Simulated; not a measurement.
# What DFT gives for NiO₂

```yaml
crystal:
  lattice:
    - [-2.10767, -0.02944, 2.08704]
    - [2.14583, -0.01265, 2.12520]
    - [0.01679, 4.20078, -0.04210]
  atoms:
    - { symbol: Ni, position: [0.99353, 0.00213, 0.99773] }
    - { symbol: O, position: [0.01180, 0.00161, 0.50287] }
    - { symbol: O, position: [0.51327, 0.50822, 0.98574] }
```

The numbers come from plane-wave PAW DFT: PBEsol, spin-orbit coupling, 420 eV, 6×6×4 (shifted by 0, 0.5, 0.5 steps) k points, gaussian occupations (width 0.0826 eV). Nothing was relaxed.

Magnetic state (reached from a saved solution, and it need not be the lowest): Ni1 along (0.00, 1.00, -0.01), O2 along (0.00, 1.00, -0.01), O3 along (0.00, 1.00, -0.01).

(1) What does the stress say?

(2) Where is the largest force?

(3) Give the spin moments.

(4) What happens at the Fermi level?

Origin: a cell with a point defect, so it need not be a known compound. Caveats: semilocal functionals often miss the gap of such magnets; the k mesh is coarse if the cell is a metal; atoms or cell far from equilibrium; the SCF threshold is loose for a stress.

Answers

(1) The pressure is -26.5 GPa (compression positive), so with the atoms held at these fractions the cell would first shrink. The principal stresses -34.3, -23.8, -21.5 GPa differ, so its shape would change too.

(2) The largest is on O3: 0.20 eV/Å, components (-0.09, 0.15, 0.10). It makes 60° with the line to a nearest neighbour, Ni1 at 2.05 Å.

(3) Ni1 1.35, O2 1.17, O3 0.54 μB of spin moment in Bader basins; net size 3.05 μB a cell.

(4) It is a metal, with about 3.8 states/eV a cell as the mean within 0.25 eV of the Fermi level, mostly O p (53 %) and Ni d (44 %).

Time and hardware: the run behind this (3 atoms in its input) took 72 s on 2 threads (processor not recorded). The program was a development build.
